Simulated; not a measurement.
Mg started in the widest void in zincblende AlP, 65 atoms, charge 0

All numbers come from an electronic-structure code (PAW, plane waves, no spin–orbit coupling) at the single k point (¼, ¼, ¼) without its symmetry partners. The atoms were relaxed with PBEsol in a fixed cell; other functionals are single points on those atoms unless said otherwise. The valence top and gap of the host come from its small cell on a dense mesh, with the band extrema sought between the mesh points, lined up by the mean potential, PBEsol gap 1.45 eV, r²SCAN gap 1.92 eV.

Relaxed structure:

```xyz
65
Lattice="10.9400 0.0000 0.0000 0.0000 10.9400 0.0000 0.0000 0.0000 10.9400" Properties=species:S:1:pos:R:3 pbc="T T T"
Al   10.9330   10.9345   10.9325
Al   10.9042   10.9027    5.4496
Al   10.9051    5.4516   10.9010
Al   10.9357    5.4637    5.4627
Al    5.4532   10.9035   10.9016
Al    5.4631   10.9393    5.4605
Al    5.4623    5.4640   10.9362
Al    5.6136    5.6120    5.6101
Al    2.7363    2.7378   10.9340
Al    2.5868    2.5880    5.6026
Al    2.7596    8.2492   10.8930
Al    2.7376    8.2075    5.4620
Al    8.2504    2.7611   10.8929
Al    8.2071    2.7353    5.4608
Al    8.2036    8.2050   10.9324
Al    8.2447    8.2452    5.4366
Al    2.7357   10.9353    2.7339
Al    2.7588   10.8954    8.2477
Al    2.5867    5.6059    2.5878
Al    2.7372    5.4648    8.2040
Al    8.2489   10.8954    2.7570
Al    8.2049   10.9351    8.2022
Al    8.2043    5.4633    2.7343
Al    8.2434    5.4417    8.2427
Al   10.9361    2.7386    2.7356
Al   10.8948    2.7585    8.2466
Al   10.8947    8.2480    2.7560
Al   10.9352    8.2046    8.2033
Al    5.6016    2.5860    2.5809
Al    5.4640    2.7362    8.2069
Al    5.4633    8.2068    2.7352
Al    5.4399    8.2441    8.2414
P     1.3695    1.3708    1.3685
P     1.2764    1.2760    6.9447
P     1.2767    6.9467    1.2741
P     1.3719    6.8357    6.8322
P     6.9484    1.2769    1.2726
P     6.8341    1.3726    6.8333
P     6.8339    6.8357    1.3703
P     6.9390    6.9397    6.9357
P     4.1012    4.1019    1.4092
P     4.1033    4.1013    6.8049
P     4.1091    9.5776    1.3754
P     4.1040    9.5761    6.8276
P     9.5781    4.1107    1.3761
P     9.5722    4.1036    6.8284
P     9.5714    9.5725    1.3538
P     9.5738    9.5728    6.8497
P     4.1005    1.4115    4.0988
P     4.1080    1.3778    9.5771
P     4.1014    6.8072    4.0998
P     4.1041    6.8303    9.5718
P     9.5795    1.3772    4.1056
P     9.5721    1.3558    9.5708
P     9.5733    6.8290    4.1006
P     9.5740    6.8514    9.5728
P     1.4103    4.1039    4.1016
P     1.3782    4.1081    9.5731
P     1.3777    9.5765    4.1059
P     1.3556    9.5728    9.5714
P     6.8055    4.0994    4.1001
P     6.8294    4.1051    9.5730
P     6.8293    9.5748    4.1017
P     6.8513    9.5732    9.5699
Mg    4.1069    4.1041    4.1032
```

Chemical potentials μ are those of reference phases of the elements at zero temperature by the same functional (the usual solids, diamond for C, grey Sn, and the molecules H2, N2, O2, F2, Cl2, Br2 and S8).

```tsv
functional	E(defect) − E(host) − Σ nμ + q·E_VBM (eV)	monopole (eV)	alignment (eV)	formation energy at E_F = VBM (eV)	moment (μB)	wall time, shared host
PBEsol	2.51	0.00	0.00	2.51	0.0	4 s on NVIDIA GB200 (relaxation)
r²SCAN	3.30	0.00	0.00	3.30	0.0	5.2 s on NVIDIA GB200
```

r²SCAN one-electron levels near the gap (the ten most localised at most), from the host's valence top:

```
level (eV)  spin  filling  atoms sharing it  element of the atom with most weight
     -0.18    up     1.00              49.9                                spread
     -0.18    up     1.00              49.9                                spread
     -0.18  down     1.00              49.9                                spread
     -0.18  down     1.00              49.9                                spread
      2.12    up     1.00              49.6                                spread
      2.12  down     1.00              49.6                                spread
```

All elements are taken at their own reference at once; growth conditions shift these energies, within the limits that competing phases set.

One k point and a cell of this size can leave errors of several tenths of an eV in such numbers.
